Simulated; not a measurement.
# ZrGeS (PbFCl type): other levels of theory at one geometry

Aim: keep the cell of ZrGeS (PbFCl type) fixed and change the level of theory, to see how the gap and the pressure move.

Program: an electronic-structure code. Level of theory: DFT at several levels, plane waves, PAW. These are calculated values, not measurements.

2 further runs of the same task are left out: 1 that didn't finish, 1 set aside as unsound or not needed. Runs told in other sessions of the task aren't counted.

**1. Starting point**

The structure is tetragonal, space group P4/nmm (No. 129). Conventional cell: a = 3.649 Å, b = 3.649 Å, c = 8.089 Å, α = 90.00°, β = 90.00°, γ = 90.00°. Zr (site symmetry 4mm) is surrounded by 5 S at 2.71 to 2.79 Å and 4 Ge at 2.88 Å. Around Ge (site symmetry -4m2) lie 4 Ge at 2.58 Å and 4 Zr at 2.88 Å. S (site symmetry 4mm) is surrounded by 5 Zr at 2.71 to 2.79 Å.

Coordinates:

```
CELL_PARAMETERS angstrom
3.64884 0.00000 0.00000
0.00000 3.64884 0.00000
0.00000 0.00000 8.08877
ATOMIC_POSITIONS crystal
Zr 0.50000 0.00000 0.27586
Zr 0.00000 0.50000 0.72414
Ge 0.00000 0.00000 0.00000
Ge 0.50000 0.50000 0.00000
S 0.50000 0.00000 0.62115
S 0.00000 0.50000 0.37885
```

An earlier run at PBE left this cell at 17.949 Å³/atom and 0.00 GPa (8×8×4 mesh), a metal on this mesh.

Levels to run: PBE+SOC; r²SCAN; PBEsol; LDA. Hardware: 4 threads of Arm Neoverse V1, shared host.

**2. PBE+SOC**

The input, input.yaml:

```yaml
crystal:
  lattice:
    - [3.6488378599, 0.0, 0.0]
    - [0.0, 3.6488378599, 0.0]
    - [0.0, 0.0, 8.0887703994]
  atoms:
    - { symbol: Zr, position: [0.5, 0.0, 0.2758628248] }
    - { symbol: Zr, position: [0.0, 0.5, 0.7241371752] }
    - { symbol: Ge, position: [0.0, 0.0, 0.0] }
    - { symbol: Ge, position: [0.5, 0.5, 0.0] }
    - { symbol: S, position: [0.5, 0.0, 0.6211492702] }
    - { symbol: S, position: [0.0, 0.5, 0.3788507298] }
basis:
  ecutwfc: 420
  ecutrho_ratio: 4
kpoints:
  mp_grid: { grid: [8, 8, 4] }
hamiltonian:
  xc: pbe
scf:
  occupations: { method: gaussian, width: 0.05 }
output:
  forces: true
  stress: true
  eigenvalues: true
  populations: true
  dos: { projected: true, de: 0.02 }
  write_density: true
  write_potential: true
  elf: true
  volumetric_format: npy
magnetization:
  noncollinear: true
  spin_orbit: true
```

Launch:

```sh
$ dft run input.yaml --threads 4 --pin off --max-ram 7168MiB --backend cpu --events-out ev --progress --plain --runs-dir out
```

Further steps of the session: r²SCAN; PBEsol; LDA.

What does the calculation give? Wanted: for each run, pressure.

As calculated:

| level | mesh | gap on the mesh (eV) | pressure (GPa) | time |
| --- | --- | --- | --- | --- |
| PBE | 8×8×4 | metal | 0.0 | 28 s* |
| LDA | 8×8×4 | metal | -7.3 | 4.2 s |
| PBEsol | 8×8×4 | metal | -4.7 | 4.4 s |
| PBE+SOC | 8×8×4 | metal | 0.0 | 39 s* |
| r²SCAN | 8×8×4 | metal | -1.0 | 10 s |

Times are on 4 threads of Arm Neoverse V1, shared host. * Includes bands or densities of states.

The pressure runs from -7.3 GPa (LDA) to 0.0 GPa (PBE); a negative pressure means that level wants a smaller cell, a positive one a larger cell. Every level gives a metal. Total energies of different levels have different zeros and can't be compared.
